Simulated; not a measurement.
CsCl (rocksalt), relaxed with r2SCAN in a PAW code. It is cubic, Fm-3m (No. 225); conventional cell a = 7.005 Å, 42.96 Å³ an atom. Cs has 6 Cl at 3.50 Å; Cl has 6 Cs at 3.50 Å.

The axes x, y and z are those of this cell:
```
Cs Cl
1.0
     0.00000    3.50229    3.50229
     3.50229    0.00000    3.50229
     3.50229    3.50229    0.00000
Cs Cl
1 1
Direct
  0.00000 0.00000 0.00000
  0.50000 0.50000 0.50000
```

Unstrained: With PBE the valence top lies at X and the conduction bottom at Γ, 4.925 eV higher; the smallest vertical gap, at Γ, is 4.946 eV. With r2SCAN the valence top lies at X and the conduction bottom at Γ, 5.486 eV higher; the smallest vertical gap, at Γ, is 5.510 eV. The HSE06 gap is indirect, 6.170 eV (X to Γ), below the direct gap of 6.198 eV at Γ. Meshes: PBE 6×6×6, r2SCAN 6×6×6, HSE06 4×4×4. Strains are changes of length per length. After each strain the atoms were relaxed again with r2SCAN within the symmetry that the strain leaves, so tilts or polar shifts that break it weren't tested; points keep the names that they have in the unstrained zone. The calculation is spin-unpolarised, and the structure need not be a phase that has been made.

(1) Estimate what epitaxial -0.71 % in the xy plane, free normal strain +0.23 % does to the gap.

(2) One strain changed the r2SCAN stress by xx -0.81, yy -0.81, zz -0.81 GPa (compression positive) and the gap by -0.184 eV (PBE), -0.179 eV (r2SCAN), -0.193 eV (HSE06). Which kind of strain was it, and roughly how large?

(3) For epitaxial -1.56 % in the plane normal to [111], how far does the free direction move, and what happens to the gap?

Results:

(1) PBE: the gap goes from 4.925 to 4.948 eV (+0.023 eV). r2SCAN: the gap goes from 5.486 to 5.508 eV (+0.022 eV). HSE06: the gap goes from 6.170 to 6.189 eV (+0.019 eV). The r2SCAN energy rises by 0.6 meV an atom.

(2) Isotropic +2.26 % on every length. The pattern of the stress gives the kind; the size needs the stiffness, so it is an estimate.

(3) The normal strain at zero normal stress is +2.06 %, 1.32 of the in-plane strain with the sign turned. PBE: the gap goes from 4.925 to 4.944 eV (+0.019 eV). r2SCAN: the gap goes from 5.486 to 5.506 eV (+0.020 eV). HSE06: the gap goes from 6.170 to 6.190 eV (+0.020 eV).

The runs are scalar-relativistic, without spin-orbit coupling.

The meshes of the hybrids are coarse, so their gaps aren't converged to the digits shown.

Wall time of the runs with 2 atoms in the input: PBE single point (4 runs), 0.52 to 1.1 s each; r2SCAN single point (4 runs), 1.3 to 2.6 s each; HSE06 single point (4 runs), 16 to 23 s each. They ran on 2 to 4 threads (processor not recorded). The times give a sense of scale, and aren't a controlled comparison. The program was a development build.
